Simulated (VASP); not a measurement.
# V: convergence, self-consistent run

V, P6_3/mmc (no. 194), 2 atoms in the cell. PBEsol; PAW potentials V_sv (PBE set). VASP 6.6.1.

Wanted: energy within 0.2 meV/atom; Fermi level within 0.005 eV.

What the run is for: comparing ways to start.

POSCAR:
```
V
1.0
    2.6042941027      0.0000000000      0.0000000000
   -1.3021470513      2.2553848518      0.0000000000
    0.0000000000      0.0000000000      4.7233360000
V
2
Direct
    0.3333333333      0.6666666667      0.2500000000
    0.6666666667      0.3333333333      0.7500000000
```

## How the run starts

| How the run starts | Energy less reference (meV/atom) | Fermi level (eV) | Time (s) |
|---|---|---|---|
| from scratch: 14 SCF iterations | 0.00 | 9.5443 | 17 |
| orbitals of a nearby geometry (ISTART 1): 14 + 9 SCF iterations (time of both runs) | 0.00 | 9.5442 | 36 |
| orbitals and density of a nearby geometry: 14 + 13 SCF iterations (time of both runs) | 0.00 | 9.5443 | 41 |
| density of a nearby geometry (ICHARG 1): 14 + 15 SCF iterations (time of both runs) | 0.00 | 9.5443 | 40 |
| orbitals in the old basis (ISTART 2), symmetry off: 15 + 11 SCF iterations (time of both runs) | -0.92 | 9.5442 | 199 |

## Question

For each series: keep the first row unless others stay within the tolerance and take at least 30 % less time, and then take the fastest.

## Answer

- How the run starts: from scratch: 14 SCF iterations

The chosen settings are those of the reference run.

## The input

INCAR:
```
SYSTEM = V
GGA = PS
ISPIN = 2
MAGMOM = 2 2
LORBIT = 11
ISMEAR = 1
SIGMA = 0.1
LWAVE = .FALSE.
LCHARG = .FALSE.
ISIF = 2
PREC = Accurate
LASPH = .TRUE.
LREAL = .FALSE.
ALGO = Normal
EDIFF = 1E-6
NELM = 200
GGA_COMPAT = .FALSE.
ENCUT = 450
LMAXMIX = 4
KPAR = 2
```

KPOINTS:
```
k-points
0
Gamma
  14 14 7
```

Commands:
```
cat potpaw_PBE.64/V_sv/POTCAR > POTCAR
mpirun -np 2 vasp_std > vasp.out
```

Limits: The moments start parallel; another order may lie lower.

The chosen input took VASP 6.6.1 17 s on 2 cores (Intel Xeon 6975P-C (Granite Rapids)), a shared host.

## An input that fails: restart asked without its files

VASP's message: ERROR: charge density could not be read from file CHGCAR for ICHARG>10.

Changes against the starting input:
```
- NELM = 200
+ NELM = 60
+ ICHARG = 11
```
